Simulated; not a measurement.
# MgSi4N2: competing structures

These are results of DFT PBE, scalar-relativistic, plane waves, PAW, not measurements. Settings: cutoff 420 eV, Γ-centred meshes spaced at most about 0.3 Å⁻¹, and about 0.25 Å⁻¹ or finer for metals (2π included), Gaussian smearing. No spin polarisation.

The zero of energy is the elements' standard structures at the same level (N₂ as a molecule); no fitted shifts are applied.

Temperature and zero-point effects are left out. The comparison covers the computed candidates alone. For metals, differences of a few meV/atom aren't resolved.

Invented guesses were relaxed alike, and ends that match in structure were merged. ΔE counts from the first row. Coordination counts Mg or Si atoms around N (for each partner element, those within 1.25 times its shortest distance or 1.15 times the sum of covalent radii, where it is the nearest in units of that sum or under 1.3). The ends were matched against large subsets of the Crystallography Open Database and the Materials Project, so a missing match doesn't prove that a structure is unreported.

```csv
#,reached from,type and space group,atoms,Å³/atom,coordination,ΔE (meV/atom),gap on mesh (eV),in databases
1,"3-, 4-connected net, elements by coordination, guests in its cages",Immm (No. 71),7,15.1,N 4,0,0.00,no match
2,BaP4Pd2 type (I4/mmm),I4/mmm (No. 139),7,13.3,N 4,224,0.00,no match
3,CrGa2S4 type (P-3m1),P-3m1 (No. 164),7,12.4,N 4,231,0.00,no match
```

The lowest: Space group Immm (No. 71), orthorhombic, a = 3.562 Å, b = 6.596 Å, c = 8.990 Å. Mg is surrounded by 4 N at 2.26 Å; Si has 1 N at 1.75 Å and 3 Si at 2.37–2.41 Å; N is surrounded by 2 Si at 1.75 Å and 2 Mg at 2.26 Å. Its energy over the elements is −0.28 eV/atom. Whether it is stable depends on the other phases of the system, which aren't compared here. An observed structure of this formula, if there is one, may be missing.

```xyz
7
Lattice="-1.7809 3.2980 4.4950 1.7809 -3.2980 4.4950 1.7809 3.2980 -4.4950" Properties=species:S:1:pos:R:3 pbc="T T T"
Mg    0.0000    0.0000    0.0000
Si    1.7809    2.0923    1.6018
Si    0.0000    1.2057    2.8932
Si    0.0000    1.2057    6.0968
Si    1.7809    2.0923   -1.6018
N     0.0000    1.9042    4.4950
N     1.7809    1.3938    0.0000
```

The second: Space group I4/mmm (No. 139), tetragonal, a = 6.042 Å, c = 5.117 Å. Around Mg lie 8 Si at 3.04 Å, 8 N at 3.28 Å and 8 Si at 3.32 Å; Si is surrounded by 2 N at 1.88 Å, 2 Si at 2.33 Å, 1 Si at 2.75 Å, 2 Mg at 3.04 Å, 5 Si at 3.21–3.29 Å and 2 Mg at 3.32 Å; N has 4 Si at 1.88 Å, 2 N at 2.56 Å and 4 Mg at 3.28 Å. Counting Mg or Si atoms around N, the first and the second both have N 4. The first holds Si–Si nets (shortest 2.37 Å); the second holds Si–Si units of three or more atoms (shortest 2.33 Å). Cells relaxed within their symmetry can be saddle points. Some structure types and database cells were kept out of the candidates from the start, so a known form may be missing.
